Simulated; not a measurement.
Single point with PBE, with U_eff = 2.33 eV on Os d (all-electron-ortho-atomic projectors), collinear spin. Cutoff 420 eV, PAW datasets, 4×4×6 (shifted by 0.5, 0.5, 0 steps) k mesh, fermi-dirac filling (width 0.0113 eV).

Computed maps in the lattice plane spanned by a (left to right, 4.74 Å, 14 points from zero) and b (bottom to top, 4.74 Å, 14 points from zero), 90° apart, at height 0.000 along c. The fields are smooth PAW ones with compensation charges, not the true ones near nuclei.

Valence density. Digits on a logarithmic scale: 0 up to 0.03 e/Å³, each further digit a factor of 1.6, 9 from 1.3 e/Å³ up:
```
99974211345799
99863223578889
77643235899987
44332236999985
32222346999974
11233445799853
01356655566531
13589975443321
34799996432222
45899996322334
77899985323467
99888753223689
99975431124799
99974310134799
```

Spin density. Ten even steps from '0' (-0.12 e/Å³) to '9' (0.57 e/Å³):
```
72422111111243
94111111111114
42111111100112
22111111100011
11111111110011
11111111111111
11111111111111
11111111111111
11100111111111
21100011111112
42110011111112
94111111111114
73421111112242
67942111112497
```

Problem. The cell is OsO$_{2}$. Which atoms lie within 0.2 Å of this plane, and where (fractions of a and b)?

Solution. Os at (0.00, 0.00), O at (0.30, 0.30), O at (0.70, 0.70). The whole cell:
```
Os O
1.0
     4.74466    0.00000    0.00000
     0.00000    4.74466    0.00000
     0.00000    0.00000    3.11891
Os O
2 4
Direct
  0.00000 0.00000 0.00000
  0.50000 0.50000 0.50000
  0.30400 0.30400 0.00000
  0.69600 0.69600 0.00000
  0.80400 0.19600 0.50000
  0.19600 0.80400 0.50000
```

Magnetic state (reached from a saved solution, and it need not be the lowest): Os1 up, Os2 down.

Origin: a known structure type with other elements, at an estimated volume, so it need not be a known compound.

Run time: the run behind this (6 atoms in its input) took 4 min of wall time on one thread (processor not recorded). The program was a development build.
